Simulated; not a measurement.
Level of theory: DFT PBE, scalar-relativistic, plane waves, PAW. Several structures of ScGa5 were relaxed, and the powder pattern of one of them was computed from 10° to 70° in 2θ (λ = 1.5406 Å; lines under 1 % are left out).

Cu Kα1 powder pattern (kinematic, no thermal factors).
```tsv
2θ (°)	relative intensity
13.32	2
32.44	27
38.42	100
40.72	19
47.48	1
53.00	13
57.87	19
67.92	3
```

Task: Which structure gives it?
A.

```cif
data_structure
_symmetry_space_group_name_H-M 'P4/mmm'
_symmetry_Int_Tables_number 123
_cell_length_a 4.0694
_cell_length_b 4.0694
_cell_length_c 6.7813
_cell_angle_alpha 90.000
_cell_angle_beta 90.000
_cell_angle_gamma 90.000
_cell_volume 112.30
loop_
_atom_site_label
_atom_site_type_symbol
_atom_site_symmetry_multiplicity
_atom_site_Wyckoff_symbol
_atom_site_fract_x
_atom_site_fract_y
_atom_site_fract_z
_atom_site_occupancy
Sc1 Sc 1 a 0.00000 0.00000 0.00000 1
Ga1 Ga 4 i 0.50000 0.00000 0.68935 1
Ga2 Ga 1 c 0.50000 0.50000 0.00000 1
```

B.

```cif
data_structure
_symmetry_space_group_name_H-M 'Cmmm'
_symmetry_Int_Tables_number 65
_cell_length_a 4.1160
_cell_length_b 12.1080
_cell_length_c 4.3305
_cell_angle_alpha 90.000
_cell_angle_beta 90.000
_cell_angle_gamma 90.000
_cell_volume 215.82
loop_
_atom_site_label
_atom_site_type_symbol
_atom_site_symmetry_multiplicity
_atom_site_Wyckoff_symbol
_atom_site_fract_x
_atom_site_fract_y
_atom_site_fract_z
_atom_site_occupancy
Sc1 Sc 2 a 0.00000 0.00000 0.00000 1
Ga1 Ga 2 c 0.50000 0.00000 0.50000 1
Ga2 Ga 4 i 0.00000 0.67199 0.00000 1
Ga3 Ga 4 j 0.50000 0.67043 0.50000 1
```

C.

```cif
data_structure
_symmetry_space_group_name_H-M 'P-6m2'
_symmetry_Int_Tables_number 187
_cell_length_a 3.1845
_cell_length_b 3.1845
_cell_length_c 13.2828
_cell_angle_alpha 90.000
_cell_angle_beta 90.000
_cell_angle_gamma 120.000
_cell_volume 116.65
loop_
_atom_site_label
_atom_site_type_symbol
_atom_site_symmetry_multiplicity
_atom_site_Wyckoff_symbol
_atom_site_fract_x
_atom_site_fract_y
_atom_site_fract_z
_atom_site_occupancy
Sc1 Sc 1 f 0.66667 0.33333 0.50000 1
Ga1 Ga 2 g 0.00000 0.00000 0.67080 1
Ga2 Ga 2 i 0.66667 0.33333 0.83077 1
Ga3 Ga 1 a 0.00000 0.00000 0.00000 1
```

D.

```cif
data_structure
_symmetry_space_group_name_H-M 'P6_322'
_symmetry_Int_Tables_number 182
_cell_length_a 5.1774
_cell_length_b 5.1774
_cell_length_c 9.5905
_cell_angle_alpha 90.000
_cell_angle_beta 90.000
_cell_angle_gamma 120.000
_cell_volume 222.64
loop_
_atom_site_label
_atom_site_type_symbol
_atom_site_symmetry_multiplicity
_atom_site_Wyckoff_symbol
_atom_site_fract_x
_atom_site_fract_y
_atom_site_fract_z
_atom_site_occupancy
Sc1 Sc 2 c 0.33333 0.66667 0.25000 1
Ga1 Ga 2 b 0.00000 0.00000 0.25000 1
Ga2 Ga 6 g 0.66590 0.00000 0.50000 1
Ga3 Ga 2 d 0.33333 0.66667 0.75000 1
```

Result: C. Its strongest line, at 2θ = 38.42°, has d = λ/(2 sin θ) = 2.341 Å and is the (1 0 3) reflection of the conventional P-6m2 cell with a = 3.184 Å, c = 13.283 Å. The others have their strongest lines at 41.1° (A); 37.5° (B); 39.5° (D).

The cells needn't be stable.
